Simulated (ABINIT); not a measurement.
Write the native input for ABINIT 10.8.3 (patched build) that does the following.

* Task: single point
* Functional: PBE
* Potentials or basis: JTH PAW PBE v2.0
* Cutoff: 599 eV
* k mesh: 8 × 8 × 7
* Occupations: fermi-dirac, width 0.05 eV
* Spin: no spin polarisation
* Fine-grid cutoff: 1197.3 eV

HfGe:

```
Hf Ge
1.0
     3.21967    0.00000    0.00000
     0.00000    3.21967    0.00000
     0.00000    0.00000    4.10843
Hf Ge
1 1
Direct
  0.50233 0.50628 0.01556
  0.01132 0.01158 0.00627
```

The cell was built by a generator and needn't be a form met in nature.

The cell isn't the ideal one: atoms moved at random, drawn with an rms of 0.05 Å.

The input as run:

run.abi

```
# Pseudopotentials
pp_dirpath "./"
pseudos "Hf.GGA_PBE-JTH.xml, Ge.GGA_PBE-JTH.xml"

# Structure
acell 3*1.0
rprim
     6.0842869528     0.0000000000     0.0000000000
     0.0000000000     6.0842869528     0.0000000000
     0.0000000000     0.0000000000     7.7638031558
ntypat 2
znucl 72 32
natom 2
typat 1 2
xcart
     1.6173444808     1.6300621615     0.0639435687
     0.0364594978     0.0372676340     0.0257680585 Angstrom
chkprim 0
chksymtnons 0
tolsym 1.0e-6

# Plane-wave basis
ecut 22.0
pawecutdg 44.0
pawxcdev 0
pawovlp 30

# k points
kptopt 1
ngkpt 8 8 7
nshiftk 1
shiftk 0.0 0.0 0.0

# Exchange and correlation
ixc 11

# Bands and occupations
nband 17
occopt 3
tsmear 0.00183747

# SCF cycle
nstep 100
tolvrs 1.0e-9

# Output
iomode 3
prtwf 0
prteig 0
prtebands 0
prtden 1
prtvha 1
prtvclmb 1
prtpot 1
```

Potentials or basis: JTH PAW PBE v2.0.

Command:

```console
$ abinit run.abi > log 2>&1
```

It gave:

```
Pressure               : 61.0 GPa
Largest force          : 1.427 eV/Å
Band gap on the k mesh : none (metal or under the smearing width)
```

Caveat: the cell as given lies far from equilibrium; the atomic spheres overlap.

Run time: 2.7 min on 1 thread of Arm Neoverse V2 (shared host), peak memory 0.28 GiB.
